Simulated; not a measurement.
# GaSe₄: start and end of a relaxation

This trial cell of GaSe₄ was written down by chemical analogy (P-3m1, No. 164). Its size is a guess.

start.cif

```cif
data_structure
_symmetry_space_group_name_H-M 'P-3m1'
_symmetry_Int_Tables_number 164
_cell_length_a 3.7500
_cell_length_b 3.7500
_cell_length_c 20.6000
_cell_angle_alpha 90.000
_cell_angle_beta 90.000
_cell_angle_gamma 120.000
_cell_volume 250.88
loop_
_atom_site_label
_atom_site_type_symbol
_atom_site_symmetry_multiplicity
_atom_site_Wyckoff_symbol
_atom_site_fract_x
_atom_site_fract_y
_atom_site_fract_z
_atom_site_occupancy
Ga1 Ga 2 c 0.00000 0.00000 0.06000 1
Se1 Se 2 d 0.33333 0.66667 0.12000 1
Se2 Se 2 d 0.33333 0.66667 0.71750 1
Se3 Se 2 c 0.00000 0.00000 0.63050 1
Se4 Se 2 d 0.33333 0.66667 0.45650 1
```

Level of theory: DFT PBE, scalar-relativistic, plane waves, PAW. Cutoff 420 eV, Gaussian smearing, Γ-centred meshes. Cell and atoms relax first on a coarse mesh, the cell is then made exact in the group found at 0.06 to 0.08 Å, and last on a converged mesh; the steps can't lower the symmetry of their start. No spin polarisation.

end.cif

```cif
data_structure
_symmetry_space_group_name_H-M 'P-3m1'
_symmetry_Int_Tables_number 164
_cell_length_a 3.7893
_cell_length_b 3.7893
_cell_length_c 21.9733
_cell_angle_alpha 90.000
_cell_angle_beta 90.000
_cell_angle_gamma 120.000
_cell_volume 273.25
loop_
_atom_site_label
_atom_site_type_symbol
_atom_site_symmetry_multiplicity
_atom_site_Wyckoff_symbol
_atom_site_fract_x
_atom_site_fract_y
_atom_site_fract_z
_atom_site_occupancy
Ga1 Ga 2 c 0.00000 0.00000 0.05601 1
Se1 Se 2 d 0.33333 0.66667 0.10978 1
Se2 Se 2 d 0.33333 0.66667 0.71508 1
Se3 Se 2 c 0.00000 0.00000 0.64449 1
Se4 Se 2 d 0.33333 0.66667 0.42624 1
```

The symmetry stays P-3m1 (No. 164). The volume per atom grows by 8.9 %, from 25.1 to 27.3 Å³. The shortest distance goes from 2.47 Å (Ga–Ga) to 2.46 Å (Ga–Ga).

| Property | Result |
| --- | --- |
| Volume per atom | 27.3 Å³ |
| Density | 4.7 g/cm³ |
| Energy over the elements | −0.135 eV/atom |
| Gap on the 12×12×2 mesh of the 10-atom cell | 0.41 eV |

Formation energies are uncorrected and refer to the elements' standard structures at the same level. A negative formation energy is needed for stability but isn't enough: competing phases decide.

The last run used Gaussian smearing of 0.02 eV. No dispersion correction is applied, so the spacing and binding between layers, chains or molecules are poorly described. Kohn–Sham gaps at this level usually fall short of measured ones. The reference form of Se is held partly by dispersion forces, which this level lacks. A later test with randomly moved atoms came back to the same energy, though modes that don't fit the test's cell weren't probed.

Time and hardware: 3 of the runs behind this (PBE cell relaxation; inputs of 10 atoms) took 41 s to 8.4 min of wall time each, on one thread of Intel Xeon at 2.7 GHz. Launch command: `dft run input.yaml --threads 1 --pin off --max-ram 2560MiB --backend cpu --events-out ev --progress --plain --runs-dir out`. The hosts were shared, so the times are rough. The program was a development build.
